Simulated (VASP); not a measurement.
# Zn: equation of state

Zn, Fm-3m (no. 225), 1 atom in the cell. PBEsol; PAW potentials Zn (PBE set).

What the run is for: equation of state; Volumes (times the given one): 0.91, 0.94, 0.97, 1, 1.03, 1.06, 1.09.

## Input

INCAR:
```
SYSTEM = Zn
  GGA = PS
  ISMEAR = 1
  SIGMA = 0.05
  LWAVE = .FALSE.
  LCHARG = .FALSE.
  ISIF = 2
  NSW = 0
  PREC = Accurate
  LASPH = .TRUE.
  LREAL = .FALSE.
  ALGO = Normal
  EDIFF = 1E-7
  NELM = 120
  GGA_COMPAT = .FALSE.
  ENCUT = 720
```

KPOINTS:
```
Automatic mesh
0
Gamma
  19 19 19
  0 0 0
```

POSCAR.step1:
```
Zn
1.0
    0.0000000000      1.9039703252      1.9039703252
    1.9039703252      0.0000000000      1.9039703252
    1.9039703252      1.9039703252      0.0000000000
Zn
1
Direct
    0.0000000000      0.0000000000      0.0000000000
```

POSCAR.step2:
```
Zn
1.0
    0.0000000000      1.9246672763      1.9246672763
    1.9246672763      0.0000000000      1.9246672763
    1.9246672763      1.9246672763      0.0000000000
Zn
1
Direct
    0.0000000000      0.0000000000      0.0000000000
```

POSCAR.step3:
```
Zn
1.0
    0.0000000000      1.9449284208      1.9449284208
    1.9449284208      0.0000000000      1.9449284208
    1.9449284208      1.9449284208      0.0000000000
Zn
1
Direct
    0.0000000000      0.0000000000      0.0000000000
```

POSCAR.step4:
```
Zn
1.0
    0.0000000000      1.9647760000      1.9647760000
    1.9647760000      0.0000000000      1.9647760000
    1.9647760000      1.9647760000      0.0000000000
Zn
1
Direct
    0.0000000000      0.0000000000      0.0000000000
```

POSCAR.step5:
```
Zn
1.0
    0.0000000000      1.9842304929      1.9842304929
    1.9842304929      0.0000000000      1.9842304929
    1.9842304929      1.9842304929      0.0000000000
Zn
1
Direct
    0.0000000000      0.0000000000      0.0000000000
```

POSCAR.step6:
```
Zn
1.0
    0.0000000000      2.0033108028      2.0033108028
    2.0033108028      0.0000000000      2.0033108028
    2.0033108028      2.0033108028      0.0000000000
Zn
1
Direct
    0.0000000000      0.0000000000      0.0000000000
```

POSCAR.step7:
```
Zn
1.0
    0.0000000000      2.0220344189      2.0220344189
    2.0220344189      0.0000000000      2.0220344189
    2.0220344189      2.0220344189      0.0000000000
Zn
1
Direct
    0.0000000000      0.0000000000      0.0000000000
```

Commands (each step's output is kept before the next begins):
```
cat potpaw_PBE.64/Zn/POTCAR > POTCAR
cp POSCAR.step1 POSCAR
mpirun -np 1 vasp_std > vasp.out
cp POSCAR.step2 POSCAR
mpirun -np 1 vasp_std > vasp.out
cp POSCAR.step3 POSCAR
mpirun -np 1 vasp_std > vasp.out
cp POSCAR.step4 POSCAR
mpirun -np 1 vasp_std > vasp.out
cp POSCAR.step5 POSCAR
mpirun -np 1 vasp_std > vasp.out
cp POSCAR.step6 POSCAR
mpirun -np 1 vasp_std > vasp.out
cp POSCAR.step7 POSCAR
mpirun -np 1 vasp_std > vasp.out
```

## Result

- Equilibrium volume (A^3/atom): 14.217
- Bulk modulus (GPa): 84.9
- Pressure derivative of the modulus: 4.9
- Volume at zero printed pressure (A^3/atom): 14.218

Energy over volume:

| Volume (A^3/atom) | Energy (eV/atom) | Pressure (GPa) |
|---|---|---|
| 13.8042 | -1.55473 | 2.71 |
| 14.2593 | -1.55801 | -0.28 |
| 14.7143 | -1.55379 | -2.68 |
| 15.1694 | -1.54325 | -4.73 |
| 15.6245 | -1.52741 | -6.40 |
| 16.0796 | -1.50733 | -7.75 |
| 16.5347 | -1.48377 | -8.83 |

VASP 6.6.1 took 133 s on 1 core (Intel Xeon 6975P-C (Granite Rapids)), a shared host.
